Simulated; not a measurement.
The calculation used DFT PBE, scalar-relativistic, plane waves, PAW. Settings: cutoff 420 eV, Γ-centred meshes spaced at most about 0.3 Å⁻¹, and about 0.25 Å⁻¹ or finer for metals (2π included), Gaussian smearing. No spin polarisation.

Each guess is relaxed in cell and atoms at zero pressure, on a coarse mesh first where it starts far from rest and then on a converged one. The steps can't lower the symmetry of the start, but it can rise. Energies are static (0 K, no zero-point motion).

Two unrelaxed guesses for ScAl4N:

A.

```cif
data_structure
_symmetry_space_group_name_H-M 'Amm2'
_symmetry_Int_Tables_number 38
_cell_length_a 4.1460
_cell_length_b 5.1952
_cell_length_c 8.9289
_cell_angle_alpha 90.000
_cell_angle_beta 90.000
_cell_angle_gamma 90.000
_cell_volume 192.32
loop_
_atom_site_label
_atom_site_type_symbol
_atom_site_symmetry_multiplicity
_atom_site_Wyckoff_symbol
_atom_site_fract_x
_atom_site_fract_y
_atom_site_fract_z
_atom_site_occupancy
Sc1 Sc 2 a 0.00000 0.50000 0.16656 1
Al1 Al 2 a 0.00000 0.50000 0.83354 1
Al2 Al 2 b 0.50000 0.50000 0.99990 1
Al3 Al 4 e 0.50000 0.25035 0.75021 1
N1 N 2 a 0.00000 0.50000 0.50022 1
```

B.

```cif
data_structure
_symmetry_space_group_name_H-M 'F-43m'
_symmetry_Int_Tables_number 216
_cell_length_a 7.0175
_cell_length_b 7.0175
_cell_length_c 7.0175
_cell_angle_alpha 90.000
_cell_angle_beta 90.000
_cell_angle_gamma 90.000
_cell_volume 345.58
loop_
_atom_site_label
_atom_site_type_symbol
_atom_site_symmetry_multiplicity
_atom_site_Wyckoff_symbol
_atom_site_fract_x
_atom_site_fract_y
_atom_site_fract_z
_atom_site_occupancy
Sc1 Sc 4 d 0.25000 0.25000 0.75000 1
Al1 Al 16 e 0.37487 0.37487 0.12513 1
N1 N 4 b 0.50000 0.00000 0.00000 1
```

Question: Do they relax into the same structure? If not, which is lower?

Answer: No. A ends lower, by 0.38 eV/atom. A: Amm2 at 16.0 Å³/atom → Amm2 at 19.9 Å³/atom; B: F-43m at 14.4 Å³/atom → F-43m at 17.0 Å³/atom. The shortest distance is 1.86 Å (Al–N) in the end of A and 2.60 Å (Al–Al) in the end of B. End of A. Conventional cell: a = 4.934 Å, b = 4.730 Å, c = 10.246 Å. Sc is surrounded by 2 N at 2.40 Å, 7 Al at 2.87–2.97 Å and 2 Al at 3.26 Å; Al on a site of symmetry mm2 has 1 N at 1.86 Å, 2 Al at 2.75 Å, 1 Sc at 2.87 Å and 4 Al at 3.02 Å; N is surrounded by 1 Al at 1.86 Å, 2 Sc at 2.40 Å and 4 Al at 2.80 Å; 2 more sites not described. End of B. Conventional cell: a = 7.414 Å. Around Sc lie 12 Al at 3.07 Å and 4 N at 3.21 Å; Al is surrounded by 6 Al at 2.60–2.64 Å, 3 Sc at 3.07 Å and 3 N at 3.08 Å; N is surrounded by 12 Al at 3.08 Å and 4 Sc at 3.21 Å.

Ends held by symmetry can be saddle points. Neither end is the lowest form computed: that has space group R3m (No. 160) and lies 234 meV/atom below the better end. Even the lowest of the cells shown lies +0.22 eV/atom against the elements. Some types were kept out of the candidates beforehand, so the set may lack a known form.
